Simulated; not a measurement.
# CaSi2 (AlB2 type): a single-point run

Aim: a sound single-point run of CaSi2 (AlB2 type). The structure is shown as the input types it.

Computed with an electronic-structure code (DFT PBE, scalar-relativistic, plane waves, PAW, unless a step's input says otherwise).

1 further run of the same task is left out (set aside as unsound or not needed). Runs told in other sessions of the task aren't counted.

### Step 1. Starting point

It takes space group P6/mmm (No. 191, hexagonal). The conventional cell has a = 7.732 Å, b = 7.732 Å, c = 8.022 Å, α = 90.00°, β = 90.00°, γ = 120.00°. Around Si (site symmetry -6m2) lie 3 Si at 4.46 Å.

As a file:

```cif
data_structure
_symmetry_space_group_name_H-M 'P 1'
_symmetry_Int_Tables_number 1
_cell_length_a 7.7321
_cell_length_b 7.7321
_cell_length_c 8.0218
_cell_angle_alpha 90.000
_cell_angle_beta 90.000
_cell_angle_gamma 120.000
_cell_volume 415.33
loop_
_atom_site_label
_atom_site_type_symbol
_atom_site_fract_x
_atom_site_fract_y
_atom_site_fract_z
_atom_site_occupancy
Ca1 Ca 0.00000 0.00000 0.00000 1
Si1 Si 0.33333 0.66667 0.50000 1
Si2 Si 0.66667 0.33333 0.50000 1
```

### Step 2. The calculation

File input.yaml:

```yaml
crystal:
  lattice:
    - [7.73209, 0.0, 0.0]
    - [-3.866045, 6.69618636, 0.0]
    - [0.0, 0.0, 8.02179593]
  atoms:
    - { symbol: Ca, position: [0.0, 0.0, 0.0] }
    - { symbol: Si, position: [0.3333333333333, 0.6666666666667, 0.5] }
    - { symbol: Si, position: [0.6666666666667, 0.3333333333333, 0.5] }
basis:
  ecutwfc: 420
  ecutrho_ratio: 4
kpoints:
  mp_grid: { grid: [10, 10, 8] }
hamiltonian:
  xc: pbe
scf:
  occupations: { method: gaussian, width: 0.05 }
  max_iter: 50
output:
  forces: true
  stress: true
```

Launch:

```console
dft run input.yaml --threads 2 --pin off --max-ram 2662MiB --backend cpu --events-out ev --progress --plain --runs-dir out
```

What happens when this is run?

The program finished normally. That alone doesn't make the input a sound one.

Lengths in bohr were typed where ångström are read, so every distance is 1.89 times too long and the bonds are broken. The shortest distance in the input is 4.46 Å, between atoms 2 (Si) and 3 (Si).

What to do: divide the lengths by 1.8897.

Two timed runs behind this (inputs of 3 atoms) needed 12 s of wall time each, on 2 threads of Arm Neoverse V2. Among them: PBE single point, 12 s. The hosts were shared with other jobs. The program was a development build.
